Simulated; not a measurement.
# GeSe: a single-point run

Aim: a sound single-point run of GeSe. The structure is shown as the input types it. The cell is built on a prototype (rocksalt) and needn't be the phase found in nature.

Method: density functional or hybrid calculation with the settings of its input, plane waves (as first typed).

5 further runs of the same task are left out: 1 for a known fault of the program, 4 that didn't finish.

## 1. The starting structure

Symmetry: Fm-3m, No. 225, cubic system. The conventional cell has a = 5.622 Å, b = 5.622 Å, c = 5.622 Å, α = 90.00°, β = 90.00°, γ = 90.00°. Ge (site symmetry m-3m) is surrounded by 6 Se at 2.81 Å. Se (site symmetry m-3m) has 6 Ge at 2.81 Å as nearest neighbours.

Coordinates:

```
Ge Se
1.0
     0.00000    2.81089    2.81089
     2.81089    0.00000    2.81089
     2.81089    2.81089    0.00000
Ge Se
1 1
Direct
  0.00000 0.00000 0.00000
  0.50000 0.50000 0.50000
```

## 2. The calculation

The input, input.yaml:

```yaml
crystal:
  lattice:
    - [0.0, 2.8108905636, 2.8108905636]
    - [2.8108905636, 0.0, 2.8108905636]
    - [2.8108905636, 2.8108905636, 0.0]
  atoms:
    - { symbol: Ge, position: [0.0, 0.0, 0.0] }
    - { symbol: Se, position: [0.5, 0.5, 0.5] }
kpoints:
  mp_grid: { grid: [1, 1, 1] }
hamiltonian:
  xc: pbesol
scf:
  occupations: { method: fermi_dirac, width: 0.02 }
  n_extra_bands: 4
output:
  forces: true
  stress: true
  eigenvalues: true
```

On the command line:

```console
> dft run input.yaml --threads 4 --pin off --max-ram 3686MiB --backend cpu --events-out ev --progress --plain --runs-dir out
```

What happens when this is run?

The program finished normally. It gives a pressure of 54 GPa, which is large; a structure far from rest gives such values too, whatever the setting.

The suspect setting: kpoints.mp_grid.grid is [1, 1, 1]. Band dispersion is ignored when only one k-point is used.

Run again and compare: set kpoints.mp_grid.grid to [6, 6, 6].

Cost: of two timed runs behind this (inputs of 2 atoms), the shorter took 0.93 s of wall time and the longer 1.6 s, on 4 threads (processor not recorded). For example: PBEsol single point, 1.6 s. The program was a development build.
